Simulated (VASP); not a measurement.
**CoO with r2SCAN + rVV10: from relaxation to properties**

Wanted: the relaxed cell of CoO and its properties. The steps: magnetic order: ferromagnetic, magnetic order: antiferromagnetic, q = (0, 0, 1/2), magnetic order: antiferromagnetic, q = (1/2, 1/2, 1/2), magnetic order: antiferromagnetic, q = (1/2, 0, 0), the orders side by side, relaxing cell and atoms (r2SCAN + rVV10), second relaxation, density, ELF and potential (r2SCAN + rVV10), band structure (r2SCAN + rVV10), total and projected DOS (r2SCAN + rVV10), vibrations at Γ (r2SCAN + rVV10), field gradients at the nuclei (r2SCAN + rVV10) and a single point (r2SCAN + rVV10), changed input. The start is a cell from a database of measured crystal structures.

Method: r2SCAN with rVV10, spin-polarised from a ferromagnetic start (one magnetic atom a cell); plane waves and PAW (Co, O), in the first sound run; inputs show where later runs differ, in VASP 6.6.1.

## Step 1: Starting point

The structure is tetragonal, space group I4/mmm (No. 139). The conventional cell has a = 3.016 Å, b = 3.016 Å, c = 4.214 Å, α = 90.00°, β = 90.00°, γ = 90.00°. Co has 6 O at 2.11 to 2.13 Å nearest. Nearest to O lie 6 Co at 2.11 to 2.13 Å. Farther neighbours and most contacts between anions are not listed.

Structure file:

```
Co O
1.0
    -1.50800    1.50800    2.10725
     1.50800   -1.50800    2.10725
     1.50800    1.50800   -2.10725
Co O
1 1
Direct
  0.00000 0.00000 0.00000
  0.50000 0.50000 0.00000
```

## Step 2: Magnetic order: ferromagnetic

The properties of a magnet depend on its order, so a few collinear patterns are compared first on the cell as listed, beginning with all moments parallel. r2SCAN adds the kinetic-energy density, costs more than a GGA and is run with LASPH. LUSE_VDW switches on a nonlocal correlation term for dispersion.

The input, INCAR:

```
SYSTEM = CoO
PREC = Accurate
ENCUT = 520
EDIFF = 1E-06
NELM = 100
ISMEAR = 0
SIGMA = 0.05
LREAL = .FALSE.
ALGO = Normal
METAGGA = R2SCAN
LUSE_VDW = .TRUE.
IVDW_NL = 2
BPARAM = 11.95
CPARAM = 0.0093
LASPH = .TRUE.
NBANDS = 16
ISPIN = 2
MAGMOM = 2 0
LMAXMIX = 4
LORBIT = 11
LWAVE = .FALSE.
LCHARG = .FALSE.
KPAR = 4
ISIF = 2
```

The input, POSCAR:

```
CoO
1.0
   -1.5080000000      1.5080000000      2.1072475377
    1.5080000000     -1.5080000000      2.1072475377
    1.5080000000      1.5080000000     -2.1072475377
Co O
1 1
Direct
    0.0000000000      0.0000000000      0.0000000000
    0.5000000000      0.5000000000      0.0000000000
```

The input, KPOINTS:

```
Automatic mesh
0
Gamma
10 10 10
0 0 0
```

PAW data sets: Co and O (PBE family, release 64).

The run is started by

```bash
$ mpirun -np 4 vasp_std
```

The program printed:

```text
[banner, memory and clock lines left out]
running    4 mpi-ranks, on    1 nodes
 distrk:  each k-point on    1 cores,    4 groups
 distr:  one band on    1 cores,    1 groups

 POSCAR found type information on POSCAR CoO
 POSCAR found :  2 types and       2 ions
|                                                                             |
|               ----> ADVICE to this user running VASP <----                  |
|                                                                             |
|     You have switched on vdW-DFT.                                           |
|     This routine was written and supplied by Jiri Klimes. We recommend      |
|     that you carefully read and cite the following publications:            |
|       J. Klimes, D.R. Bowler, A. Michelides                                 |
|          J. Phys.: Cond Matt. 22 022201 (2010)                              |
|       J. Klimes, D.R. Bowler, A. Michelides                                 |
|          Phys. Rev. B. 83, 195131 (2011)                                    |
|     and references therein.                                                 |
|                                                                             |

|                                                                             |
|               ----> ADVICE to this user running VASP <----                  |
|                                                                             |
|     You enforced a specific xc type in the INCAR file but a different       |
|     [... a line on the potential file left out ...]
|     I HOPE YOU KNOW WHAT YOU ARE DOING!                                     |
|                                                                             |

 LDA part: xc-table for (None), standard interpolation
 POSCAR, INCAR and KPOINTS ok, starting setup
 FFT: planning ... GRIDC
 FFT: planning ... GRID_SOFT
 FFT: planning ... GRID
 WAVECAR not read
 entering main loop
       N       E                     dE             d eps       ncg     rms          rms(c)
Total rVV10 correction in eV:      0.3599450    16.5617763
Total rVV10 correction in eV:      0.3599450    16.5617763
Total rVV10 correction in eV:      0.3599450    16.5617763
Total rVV10 correction in eV:      0.3599450    16.5617763
DAV:   1     0.637261426254E+02    0.63726E+02   -0.69664E+03  6664   0.112E+03
DAV:   2    -0.224148724139E+02   -0.86141E+02   -0.74683E+02  7408   0.235E+02
DAV:   3    -0.264683126788E+02   -0.40534E+01   -0.39995E+01  7800   0.563E+01
DAV:   4    -0.265179080058E+02   -0.49595E-01   -0.49583E-01  8720   0.583E+00
DAV:   5    -0.265192734799E+02   -0.13655E-02   -0.13655E-02  8368   0.911E-01    0.177E+01
Total rVV10 correction in eV:      0.3570205    16.5617769
Total rVV10 correction in eV:      0.3570205    16.5617769
Total rVV10 correction in eV:      0.3570205    16.5617769
Total rVV10 correction in eV:      0.3570205    16.5617769
DAV:   6    -0.215409980153E+02    0.49783E+01   -0.22798E+01  7480   0.837E+01    0.216E+01
Total rVV10 correction in eV:      0.3616420    16.5617768
Total rVV10 correction in eV:      0.3616420    16.5617768
Total rVV10 correction in eV:      0.3616420    16.5617768
Total rVV10 correction in eV:      0.3616420    16.5617768
DAV:   7    -0.206983032378E+02    0.84269E+00   -0.62189E+00  8000   0.525E+01    0.902E+00
Total rVV10 correction in eV:      0.3678887    16.5617769
Total rVV10 correction in eV:      0.3678887    16.5617769
Total rVV10 correction in eV:      0.3678887    16.5617769
Total rVV10 correction in eV:      0.3678887    16.5617769
DAV:   8    -0.206939038360E+02    0.43994E-02   -0.29896E-01  9456   0.661E+00    0.418E+00
Total rVV10 correction in eV:      0.3716379    16.5617769
Total rVV10 correction in eV:      0.3716379    16.5617769
Total rVV10 correction in eV:      0.3716379    16.5617769
Total rVV10 correction in eV:      0.3716379    16.5617769
DAV:   9    -0.207574417800E+02   -0.63538E-01   -0.36464E-01  9552   0.734E+00    0.151E+00
Total rVV10 correction in eV:      0.3696365    16.5617768
Total rVV10 correction in eV:      0.3696365    16.5617768
Total rVV10 correction in eV:      0.3696365    16.5617768
Total rVV10 correction in eV:      0.3696365    16.5617768
DAV:  10    -0.207464341284E+02    0.11008E-01   -0.24719E-02  9320   0.249E+00    0.102E+00
Total rVV10 correction in eV:      0.3691525    16.5617768
Total rVV10 correction in eV:      0.3691525    16.5617768
Total rVV10 correction in eV:      0.3691525    16.5617768
Total rVV10 correction in eV:      0.3691525    16.5617768
DAV:  11    -0.207394792534E+02    0.69549E-02   -0.16973E-02  9144   0.237E+00    0.317E-01
Total rVV10 correction in eV:      0.3696652    16.5617768
Total rVV10 correction in eV:      0.3696652    16.5617768
Total rVV10 correction in eV:      0.3696652    16.5617768
Total rVV10 correction in eV:      0.3696652    16.5617768
DAV:  12    -0.207390374219E+02    0.44183E-03   -0.41448E-03  8976   0.700E-01    0.204E-01
Total rVV10 correction in eV:      0.3695481    16.5617768
Total rVV10 correction in eV:      0.3695481    16.5617768
Total rVV10 correction in eV:      0.3695481    16.5617768
Total rVV10 correction in eV:      0.3695481    16.5617768
DAV:  13    -0.207389055582E+02    0.13186E-03   -0.34066E-04  8872   0.284E-01    0.836E-02
Total rVV10 correction in eV:      0.3695719    16.5617768
Total rVV10 correction in eV:      0.3695719    16.5617768
Total rVV10 correction in eV:      0.3695719    16.5617768
Total rVV10 correction in eV:      0.3695719    16.5617768
DAV:  14    -0.207390044172E+02   -0.98859E-04   -0.91887E-05  9360   0.179E-01    0.287E-02
Total rVV10 correction in eV:      0.3695498    16.5617768
Total rVV10 correction in eV:      0.3695498    16.5617768
Total rVV10 correction in eV:      0.3695498    16.5617768
Total rVV10 correction in eV:      0.3695498    16.5617768
DAV:  15    -0.207390126788E+02   -0.82616E-05   -0.12381E-05 10056   0.494E-02    0.156E-02
Total rVV10 correction in eV:      0.3695485    16.5617768
Total rVV10 correction in eV:      0.3695485    16.5617768
Total rVV10 correction in eV:      0.3695485    16.5617768
Total rVV10 correction in eV:      0.3695485    16.5617768
DAV:  16    -0.207390147051E+02   -0.20264E-05   -0.30826E-06  7320   0.411E-02    0.710E-03
Total rVV10 correction in eV:      0.3695456    16.5617768
Total rVV10 correction in eV:      0.3695456    16.5617768
Total rVV10 correction in eV:      0.3695456    16.5617768
Total rVV10 correction in eV:      0.3695456    16.5617768
DAV:  17    -0.207390118100E+02    0.28951E-05   -0.75990E-07  4224   0.137E-02    0.253E-03
Total rVV10 correction in eV:      0.3695439    16.5617768
Total rVV10 correction in eV:      0.3695439    16.5617768
Total rVV10 correction in eV:      0.3695439    16.5617768
Total rVV10 correction in eV:      0.3695439    16.5617768
DAV:  18    -0.207390109499E+02    0.86013E-06   -0.23351E-07  3856   0.891E-03
Total rVV10 correction in eV:      0.3695455    16.5617768
Total rVV10 correction in eV:      0.3695455    16.5617768
Total rVV10 correction in eV:      0.3695455    16.5617768
Total rVV10 correction in eV:      0.3695455    16.5617768
Total rVV10 correction in eV:      0.3695447    16.5617768
Total rVV10 correction in eV:      0.3695447    16.5617768
Total rVV10 correction in eV:      0.3695447    16.5617768
Total rVV10 correction in eV:      0.3695447    16.5617768
   1 F= -.20739011E+02 E0= -.20737956E+02  d E =-.210915E-02  mag=     3.0000
```

Elapsed: 43 s, on 4 MPI ranks of Intel Xeon 6975P-C (Granite Rapids), shared host; peak memory 0.97 GiB; 2.8 min of CPU time.

The logs omit lines about the potential files and the build; timing stands in the text.

OUTCAR, selected parts (step 2):

```text
ion  position               nearest neighbor table
   1  0.000  0.000  0.000-   2 2.11   2 2.11   2 2.13   2 2.13   2 2.13   2 2.13
   2  0.500  0.500  0.000-   1 2.11   1 2.11   1 2.13   1 2.13   1 2.13   1 2.13

  LATTYP: Found a body centered tetragonal cell.
 ALAT       =     3.0160000000
 C/A-ratio  =     1.3973790038

 Subroutine GETGRP returns: Found 16 space group operations
 (whereof 16 operations were pure point group operations)

The static configuration has the point symmetry D_4h.

 Found    102 irreducible k-points:

   k-points           NKPTS =    102   k-points in BZ     NKDIM =    102   number of bands    NBANDS=     16

   dimension x,y,z NGX =    24 NGY =   24 NGZ =   24
   dimension x,y,z NGXF=    48 NGYF=   48 NGZF=   48

   ENCUT  =  520.0 eV  38.22 Ry    6.18 a.u.   5.57  5.57  5.57*2*pi/ulx,y,z

   NELECT =      15.0000    total number of electrons

 k-points in reciprocal lattice and weights: Automatic mesh
   0.00000000  0.00000000  0.00000000       0.001
   0.10000000  0.00000000  0.00000000       0.008
   0.20000000  0.00000000  0.00000000       0.008
   0.30000000  0.00000000  0.00000000       0.008
   0.40000000  0.00000000  0.00000000       0.008
   0.50000000  0.00000000 -0.00000000       0.004
   0.10000000  0.10000000  0.00000000       0.008
   0.20000000  0.10000000  0.00000000       0.016
   0.30000000  0.10000000 -0.00000000       0.016
[...]
-0.40000000 -0.40000000  0.40000000       0.002
   0.50000000  0.50000000  0.50000000       0.001

 average (electrostatic) potential at core
       1 -85.9150       2 -71.4141

 E-fermi :   7.9855

 spin component 1
 k-point     1 :       0.0000    0.0000    0.0000
  band No.  band energies     occupation
    ...
      5       4.0191      1.00000
      6       4.4727      1.00000
      7       4.6190      1.00000
      8       4.6190      1.00000
      9       4.8726      1.00000
     10       9.2759      0.00000
     11      25.3838      0.00000
     12      26.4405      0.00000
     13      26.4407      0.00000
     14      26.7897      0.00000
    ...

 k-point     2 :       0.1000    0.0000    0.0000
  band No.  band energies     occupation
    ...
      5       4.0043      1.00000
      6       4.3599      1.00000
      7       4.9050      1.00000
      8       5.2994      1.00000
      9       5.3184      1.00000
     10       9.9615      0.00000
     11      23.4210      0.00000
     12      26.1198      0.00000
     13      26.3662      0.00000
     14      27.5835      0.00000
    ...

 k-point     3 :       0.2000    0.0000    0.0000
  band No.  band energies     occupation
    ...
      5       4.1732      1.00000
      6       4.4563      1.00000
      7       5.1768      1.00000
      8       6.1114      1.00000
      9       6.1969      1.00000
     10      11.3400      0.00000
     11      21.0309      0.00000
     12      24.8698      0.00000
     13      25.1342      0.00000
     14      28.0300      0.00000
    ...

 k-point     4 :       0.3000    0.0000    0.0000
  band No.  band energies     occupation
    ...
      5       4.3897      1.00000
      6       4.6671      1.00000
      7       5.4416      1.00000
      8       6.8518      1.00000
      9       6.9409      1.00000
     10      12.6107      0.00000
     11      19.1579      0.00000
     12      23.3563      0.00000
     13      23.6156      0.00000
     14      28.3588      0.00000
    ...

 k-point     5 :       0.4000    0.0000    0.0000
  band No.  band energies     occupation
    ...
      5       4.5710      1.00000
      6       4.8625      1.00000
      7       5.6854      1.00000
      8       7.3604      1.00000
      9       7.4449      1.00000
     10      13.2910      0.00000
     11      18.1679      0.00000
     12      22.2675      0.00000
     13      22.5199      0.00000
     14      28.7946      0.00000
    ...

 k-point     6 :       0.5000    0.0000   -0.0000
  band No.  band energies     occupation
    ...
      5       4.6418      1.00000
      6       4.9421      1.00000
      7       5.7907      1.00000
      8       7.5428      1.00000
      9       7.6248      1.00000
     10      13.4225      0.00000
     11      17.9429      0.00000
     12      21.8763      0.00000
     13      22.1257      0.00000
     14      29.0683      0.00000
    ...

  Total       -0.4377033     -0.4377033     -1.5089932      0.0000000     -0.0000000      0.0000000
  in kB      -36.5857656    -36.5857656   -126.1303631      0.0000000     -0.0000000      0.0000000
  external PRESSURE =     -66.4339648 kB  Pullay stress =       0.0000000 kB

  energy-cutoff  :      520.00
  volume of cell :       19.17
      direct lattice vectors                 reciprocal lattice vectors
    -1.508000000  1.508000000  2.107247538     0.000000000  0.331564987  0.237276348
     1.508000000 -1.508000000  2.107247538     0.331564987  0.000000000  0.237276348
     1.508000000  1.508000000 -2.107247538     0.331564987  0.331564987  0.000000000

 POSITION                                       TOTAL-FORCE (eV/Angst)
 -----------------------------------------------------------------------------------
      0.00000      0.00000      0.00000         0.000000     -0.000000     -0.000000
      0.00000      0.00000      2.10725        -0.000000      0.000000      0.000000
 -----------------------------------------------------------------------------------
    total drift:                               -0.000000      0.000000     -0.000000

  FREE ENERGIE OF THE ION-ELECTRON SYSTEM (eV)
  ---------------------------------------------------
  free  energy   TOTEN  =       -20.7390109499 eV

  energy  without entropy=      -20.7369018007  energy(sigma->0) =      -20.73795638

 total charge
# of ion       s       p       d       tot
------------------------------------------
    1        0.300   0.373   7.104   7.776
    2        1.555   3.477   0.000   5.033
--------------------------------------------------
tot          1.855   3.850   7.104  12.809

 magnetization (x)
# of ion       s       p       d       tot
------------------------------------------
    1        0.024   0.020   2.653   2.697
    2        0.029   0.256   0.000   0.285
--------------------------------------------------
tot          0.053   0.276   2.653   2.982

[... 6 further parts left out ...]
```

The PAW data sets were made with PBE, which is usual practice but a small mismatch for other functionals. At this level the cell is under a tension of 6.6 GPa, so at these settings it is away from equilibrium. Oxides and halides of Co are often magnetic insulators, and a metal at this level, without U or exact exchange, may be an artefact.

This step gave:

| Property | Result |
| --- | --- |
| SCF cycles | 18 |
| electrons | 15 |
| bands | 16 |
| irreducible k-points | 102 |
| symmetry operations | 16 |
| free energy (TOTEN) | -20.74 eV |
| energy at zero smearing | -20.74 eV |
| Fermi energy | 7.986 eV |
| pressure | -6.643 GPa |
| moment of the cell, from the last line of the log | 3 μB |
| metallic | yes |

Spin moment in the PAW sphere by atom:

```
atom  spin moment in the PAW sphere (μB)
 Co1                                2.70
  O2                                0.28
```

The run ends ferromagnetic with a largest moment of 2.70 μB, and the mesh shows no gap.

(Continued in part 2 of 10.)

[Lines on the potential files, build, host, timing and source positions are cut from VASP's logs without a mark.]

[Logs are printed without paths, hosts, clocks, repeated set-up lines and the standing remarks that a program may print on its own settings, such as how far it seeks lower states.]

[Hosts, paths, dates, database ids (printed as entryN), source tags and the programs' standing remarks are cut or masked in the printed files.]

[A measured line is paired with the nearest computed mode of its activity, which favours agreement.]

[In band tables of VASP the shares of atoms and orbitals are scaled to a sum of 1 inside the atoms' spheres.]
